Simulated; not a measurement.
Level of theory: DFT PBE, scalar-relativistic, plane waves, PAW. All cells share a 420 eV cutoff and Γ-centred k meshes spaced at most about 0.3 Å⁻¹ (about 0.25 or finer for metals, 2π included). No spin polarisation.

All energies are static (0 K, no zero-point motion).

Compare these two cells of BaSb3F, each relaxed at this level.

1.

```yaml
crystal:
  lattice:
    - [3.85202, 2.22397, 3.12666]
    - [-3.85202, 2.22397, 3.12666]
    - [0.00000, -4.44793, 3.12666]
  atoms:
    - { symbol: Ba, position: [0.94627, 0.94627, 0.94627] }
    - { symbol: Sb, position: [0.43641, 0.43641, 0.06321] }
    - { symbol: Sb, position: [0.43641, 0.06321, 0.43641] }
    - { symbol: Sb, position: [0.06321, 0.43641, 0.43641] }
    - { symbol: F, position: [0.69569, 0.69569, 0.69569] }
```

2.

```yaml
crystal:
  lattice:
    - [4.54178, 0.00000, 0.00000]
    - [0.00000, 4.54178, 0.00000]
    - [0.00000, 0.00000, 8.11359]
  atoms:
    - { symbol: Ba, position: [0.00000, 0.00000, 0.74354] }
    - { symbol: Sb, position: [0.50000, 0.00000, 0.40135] }
    - { symbol: Sb, position: [0.00000, 0.50000, 0.40135] }
    - { symbol: Sb, position: [0.50000, 0.50000, 0.16630] }
    - { symbol: F, position: [0.50000, 0.50000, 0.77594] }
```

Question: Which is lower in energy, and by how much?

Answer: Cell 1 is lower, by 13 meV/atom. Cell 1 has space group R3m (No. 160), 32.1 Å³/atom and no gap on its mesh; cell 2 has space group P4mm (No. 99), 33.5 Å³/atom and no gap. The shortest distance is 2.35 Å (Ba–F) in cell 1 and 2.97 Å (Sb–Sb) in cell 2. Cell 1 holds Sb–Sb units of three or more atoms (shortest 2.88 Å); cell 2 holds Sb–Sb nets (shortest 2.97 Å). The denser one is the lower, and pressure would at first widen the difference. In cell 1, Ba is surrounded by 1 F at 2.35 Å and 12 Sb at 3.81–3.97 Å; Sb has 1 F at 2.83 Å, 2 Sb at 2.88 Å, 4 Ba at 3.81–3.97 Å, 4 Sb at 3.96 Å and 1 F at 3.96 Å; F has 1 Ba at 2.35 Å and 3 Sb at 2.83 Å. In cell 2, Ba is surrounded by 4 F at 3.22 Å and 4 Sb at 3.59 Å; Sb on a site of symmetry 2mm is surrounded by 2 Sb at 2.97 Å, 4 Sb at 3.21 Å, 2 Ba at 3.59 Å and 2 F at 3.79 Å; F is surrounded by 1 Sb at 3.17 Å, 4 Ba at 3.22 Å and 4 Sb at 3.79 Å; 1 more site not described. Both come from invented guesses.

The k mesh leaves some 4 meV/atom of noise in the energy of each metallic cell. Spin–orbit coupling, which can matter for Sb, is left out. Cells relaxed within their symmetry can be saddle points.
